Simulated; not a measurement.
# Tl, simple cubic: geometry optimisation

The calculation used DFT, LDA (PW92), plane waves (420 eV) with PAW, scalar-relativistic. The PAW files were generated under PBE, with cores re-solved for the functional.

k-point mesh 10×10×10, Fermi-Dirac smearing 0.1 eV, no spin polarisation. Cell and atoms relax.

Starting structure:

```
CELL_PARAMETERS angstrom
3.11688 0.00000 0.00000
0.00000 3.11688 0.00000
0.00000 0.00000 3.11688
ATOMIC_POSITIONS crystal
Tl 0.00000 0.00000 0.00000
```

Task: What cell does the relaxation end in?

Result: Pm-3m with a = 3.084 Å; 29.34 Å³ per atom against 30.28 at the start (-3.1 %).

Task: How much energy does the relaxation gain?

Result: 3.1 meV per atom.

Cost: the run behind this took 3.7 s of wall time on 2 threads (processor not recorded). The program was a development build.
